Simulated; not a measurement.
A relaxation of cell and atoms of Mo₂WS₆ in the borrowed Li2ZrF6 type (No. 162) with a plane-wave code, at the level r2SCAN+rVV10. It starts from the PBEsol minimum.

```yaml
crystal:
  lattice:
    - [5.7656566366, 0.0, 0.0]
    - [-2.8828283183, 4.9932051168, 0.0]
    - [0.0, 0.0, 5.4813429416]
  atoms:
    - { symbol: Mo, position: [0.6666666667, 0.3333333333, 0.5] }
    - { symbol: Mo, position: [0.3333333333, 0.6666666667, 0.5] }
    - { symbol: W, position: [0.0, 0.0, 0.0] }
    - { symbol: S, position: [0.0, 0.3309647986, 0.2430055681] }
    - { symbol: S, position: [0.6690352014, 0.6690352014, 0.2430055681] }
    - { symbol: S, position: [0.0, 0.6690352014, 0.7569944319] }
    - { symbol: S, position: [0.6690352014, 0.0, 0.7569944319] }
    - { symbol: S, position: [0.3309647986, 0.3309647986, 0.7569944319] }
    - { symbol: S, position: [0.3309647986, 0.0, 0.2430055681] }
kpoints:
  mp_grid: { grid: [6, 6, 4] }
hamiltonian:
  xc: r2scan
  dispersion: rvv10
scf:
  occupations: { method: fermi_dirac, width: 0.03 }
relax:
  f_tol: 0.01
  cell: {}
  max_steps: 120
output:
  write_density: true
  write_potential: true
  elf: true
  volumetric_format: npy
```

The trajectory has 5 recorded frames, each with positions in Å and forces in eV/Å. The last, and any step after a large change of cell, is solved on a basis re-selected at its cell; pressure is positive in compression.

Step 1: energy 0.0 meV/atom from step 1, largest force component 0.040 eV/Å, pressure +2.73 GPa
```xyz
9
Lattice="5.7657 0.0000 0.0000 -2.8828 4.9932 0.0000 0.0000 0.0000 5.4813" Properties=species:S:1:pos:R:3:forces:R:3 pbc="T T T"
Mo    2.8828    1.6644    2.7407    0.0000    0.0000    0.0000
Mo    0.0000    3.3288    2.7407    0.0000    0.0000    0.0000
W     0.0000    0.0000    0.0000    0.0000    0.0000    0.0000
S    -0.9541    1.6526    1.3320    0.0098   -0.0169   -0.0402
S     1.9287    3.3406    1.3320    0.0098    0.0169   -0.0402
S    -1.9287    3.3406    4.1493   -0.0098    0.0169    0.0402
S     3.8574    0.0000    4.1493    0.0195    0.0000    0.0402
S     0.9541    1.6526    4.1493   -0.0098   -0.0169    0.0402
S     1.9082    0.0000    1.3320   -0.0195    0.0000   -0.0402
```

Step 2: energy -1.9 meV/atom from step 1, largest force component 0.070 eV/Å, pressure -0.80 GPa
```xyz
9
Lattice="5.8322 0.0000 0.0000 -2.9161 5.0509 0.0000 0.0000 0.0000 5.4876" Properties=species:S:1:pos:R:3:forces:R:3 pbc="T T T"
Mo    2.9161    1.6836    2.7438    0.0000    0.0000    0.0000
Mo    0.0000    3.3672    2.7438    0.0000    0.0000    0.0000
W     0.0000    0.0000    0.0000    0.0000    0.0000    0.0000
S    -0.9586    1.6604    1.3456   -0.0350    0.0606   -0.0410
S     1.9575    3.3905    1.3456   -0.0350   -0.0606   -0.0410
S    -1.9575    3.3905    4.1420    0.0350   -0.0606    0.0410
S     3.9150    0.0000    4.1420   -0.0700    0.0000    0.0410
S     0.9586    1.6604    4.1420    0.0350    0.0606    0.0410
S     1.9172    0.0000    1.3456    0.0700    0.0000   -0.0410
```

Step 3: energy -2.6 meV/atom from step 1, largest force component 0.010 eV/Å, pressure -0.04 GPa
```xyz
9
Lattice="5.8150 0.0000 0.0000 -2.9075 5.0359 0.0000 0.0000 0.0000 5.4830" Properties=species:S:1:pos:R:3:forces:R:3 pbc="T T T"
Mo    2.9075    1.6786    2.7415    0.0000    0.0000    0.0000
Mo    0.0000    3.3573    2.7415    0.0000    0.0000    0.0000
W     0.0000    0.0000    0.0000    0.0000    0.0000    0.0000
S    -0.9608    1.6642    1.3343    0.0052   -0.0089    0.0041
S     1.9467    3.3717    1.3343    0.0052    0.0089    0.0041
S    -1.9467    3.3717    4.1487   -0.0052    0.0089   -0.0041
S     3.8934    0.0000    4.1487    0.0103    0.0000   -0.0041
S     0.9608    1.6642    4.1487   -0.0052   -0.0089   -0.0041
S     1.9216    0.0000    1.3343   -0.0103    0.0000    0.0041
```

Step 4: energy -2.6 meV/atom from step 1, largest force component 0.000 eV/Å, pressure 0.00 GPa
```xyz
9
Lattice="5.8126 0.0000 0.0000 -2.9063 5.0338 0.0000 0.0000 0.0000 5.4869" Properties=species:S:1:pos:R:3:forces:R:3 pbc="T T T"
Mo    2.9063    1.6779    2.7435    0.0000    0.0000    0.0000
Mo    0.0000    3.3559    2.7435    0.0000    0.0000    0.0000
W     0.0000    0.0000    0.0000    0.0000    0.0000    0.0000
S    -0.9599    1.6626    1.3363    0.0002   -0.0004   -0.0002
S     1.9464    3.3712    1.3363    0.0002    0.0004   -0.0002
S    -1.9464    3.3712    4.1506   -0.0002    0.0004    0.0002
S     3.8928    0.0000    4.1506    0.0004    0.0000    0.0002
S     0.9599    1.6626    4.1506   -0.0002   -0.0004    0.0002
S     1.9198    0.0000    1.3363   -0.0004    0.0000   -0.0002
```

Step 5: energy -2.7 meV/atom from step 1, largest force component 0.000 eV/Å, pressure 0.00 GPa
```xyz
9
Lattice="5.8126 0.0000 0.0000 -2.9063 5.0338 0.0000 0.0000 0.0000 5.4869" Properties=species:S:1:pos:R:3:forces:R:3 pbc="T T T"
Mo    2.9063    1.6779    2.7435    0.0000    0.0000    0.0000
Mo    0.0000    3.3559    2.7435    0.0000    0.0000    0.0000
W     0.0000    0.0000    0.0000    0.0000    0.0000    0.0000
S    -0.9599    1.6626    1.3363    0.0002   -0.0004   -0.0002
S     1.9464    3.3712    1.3363    0.0002    0.0004   -0.0002
S    -1.9464    3.3712    4.1506   -0.0002    0.0004    0.0002
S     3.8928    0.0000    4.1506    0.0004    0.0000    0.0002
S     0.9599    1.6626    4.1506   -0.0002   -0.0004    0.0002
S     1.9198    0.0000    1.3363   -0.0004    0.0000   -0.0002
```

The walk took 4 steps and changed the volume by +1.7 %. The last SCF, on a fresh basis, lies 2.7 meV an atom below the first. Final cell: space group P-31m (No. 162), trigonal; conventional cell a = 5.813 Å, c = 5.487 Å, 17.84 Å³ an atom. Mo has 6 S at 2.40 Å; W has 6 S at 2.34 Å; S has 1 W at 2.34 Å and 2 Mo at 2.40 Å.

Run as `dft run input.yaml --threads 4 --pin off --max-ram 4608MiB --backend cpu --events-out ev --progress --plain --runs-dir out`.

Question: What wall time did it need on 4 threads of Intel(R) Xeon(R) Processor @ 2.50GHz (Skylake/Cascade Lake), on a shared host, load about 0.8 per core, and what peak of host memory did it reach?

Answer: About 2.2 min, with a peak of 1.1 GiB.

Spin-unpolarised throughout. Whether this structure exists isn't addressed.

Where bands overlap the cell is a metal at that level, and these k meshes limit energies, forces and stress.
